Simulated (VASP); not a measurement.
Crystal: MgSnO2.

```
Mg Sn O
1.0
     3.90061   -3.78230    0.00000
     3.90061    3.78230    0.00000
    -3.35949    0.00000    4.43381
Mg Sn O
2 2 4
Direct
  0.54476 0.45524 0.25000
  0.45524 0.54476 0.75000
  0.86545 0.13455 0.75000
  0.13455 0.86545 0.25000
  0.22051 0.52874 0.93183
  0.47126 0.77949 0.56817
  0.52874 0.22051 0.43183
  0.77949 0.47126 0.06817
```

The cell was built by a generator and needn't be a form met in nature.

Base run:

* Program: VASP 6.6.1
* Functional: HSE06
* Potentials or basis: VASP PAW PBE potentials, release 64 (Mg, Sn_d, O)
* Cutoff: 520 eV
* k mesh: 4 × 4 × 4
* Occupations: gaussian, width 0.02 eV
* Spin: no spin polarisation

Its results: band gap on the k mesh 1.61 eV, indirect (least direct gap 1.90 eV); pressure -3.3 GPa; largest force 0.665 eV/Å.

Task: The run is repeated on the same cell with these changes: functional from HSE06 to PBE; further incar settings from ALGO = Normal; EDIFF = 1e-05; NBANDS = 38 to ALGO = Normal; EDIFF = 1e-06; NBANDS = 38. What comes out?

Result: Band gap on the k mesh 1.07 eV, indirect (least direct gap 1.31 eV); pressure 0.3 GPa; largest force 0.019 eV/Å.

Caveats: spin-orbit coupling is left out, which moves the levels of the heavy elements; the PAW data sets were made with another functional, which shifts forces and pressure a little (some runs).

A k mesh can miss the band edges.

Not every run made on this cell is shown here.

Wall times with 8 atoms in the input: PBE single point, 18 s; HSE06 single point, 16 min. They ran on 8 MPI ranks of Intel Xeon Platinum 8488C (Sapphire Rapids). Launch command: `mpirun -np 8 vasp_std > vasp.out`. Each time covers all that its run computed. The hosts were shared with other jobs, which can slow a run.
